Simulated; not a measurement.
A run of the program is set up as follows.

The input input.yaml:

```yaml
crystal:
  lattice:
    - [2.8876551, 0.0, 0.0]
    - [0.0, 2.8876551, 0.0]
    - [0.0, 0.0, 3.9161309]
  atoms:
    - { symbol: Ga, position: [0.0, 0.0, 0.0] }
    - { symbol: F, position: [0.5, 0.5, 0.5] }
kpoints:
  mp_grid: { grid: [9, 9, 7] }
scf:
  occupations: { method: fermi_dirac, width: 0.05 }
hamiltonian:
  xc: pbe
  pseudopotentials: { kind: all_electron, lapw: { basis_error: 0.001 } }
output:
  forces: true
  stress: true
  eigenvalues: true
  populations: true
```

Potentials or basis: all-electron LAPW, scalar-relativistic.

Run with:

```console
$ dft run input.yaml --threads 1 --pin off --max-ram 3072MiB --backend cpu --events-out ev --progress --plain --runs-dir out
```

Q: What does it give for the pressure?

A: -3.8 GPa.

Q: Predict the band gap on the k mesh.

A: 0.32 eV, indirect (least direct gap 1.57 eV).

Q: Predict the Loewdin charges.

A: Ga +0.52; F -0.47 e.

Stress tensor (GPa, compression positive):
```
  1.34   0.00   0.00
  0.00   1.34   0.00
  0.00   0.00 -13.98
```

Caveat: an odd mesh through Γ misses points on the zone boundary, where band edges often lie.

Time and hardware: the PBE single point behind this (2 atoms in its input) took 22 s (wall time) on one thread of Intel Xeon at 2.5 GHz (Skylake/Cascade Lake), with a peak memory of 0.32 GiB. The host was shared, and the program was a development build.
